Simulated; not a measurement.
## V3Se4F (P-3m1) at 2 levels of theory

One geometry, relaxed with PBE; plane waves with PAW potentials, scalar-relativistic. Collinear spin, ending at 6.0 μB a primitive cell. +U rows take U_eff V 3.25 eV on the d shells. Gaps are the least over mesh and band path; pressure is positive in compression.

```xyz
8
Lattice="4.0218 0.0000 0.0000 -2.0109 3.4830 0.0000 0.0000 0.0000 10.6693" Properties=species:S:1:pos:R:3 pbc="T T T"
V     0.0000    0.0000    5.3346
V     0.0000    0.0000    2.2129
V     0.0000    0.0000    8.4564
Se    0.0000    2.3220    9.1517
Se    2.0109    1.1610    1.5175
Se    0.0000    2.3220    4.0148
Se    2.0109    1.1610    6.6545
F     0.0000    0.0000    0.0000
```

```tsv
level	cutoff (eV)	k mesh	gap (eV)	pressure (GPa)	largest moment (μB)
PBE	420	12×12×4	0	0.0	2.25
```

Task: What comes out on the same cell with PBE+U?

Result:
```tsv
level	cutoff (eV)	k mesh	gap (eV)	pressure (GPa)	largest moment (μB)
PBE+U	420	12×12×4	0	5.1	2.48
```

The state reached may not be the lowest one.

The structure comes from a generated guess; another structure or a mixture of phases may lie lower.

Timing: 4 of the runs behind this (inputs of 8 atoms) needed 2.2 to 14 min of wall time each, on one thread of Arm Neoverse V1. Of these: PBE cell relaxation (2 runs), 2.2 to 14 min each; PBE+U single point, 10 min. Each time covers all that its run computed. The hosts were shared, and the program was a development build.
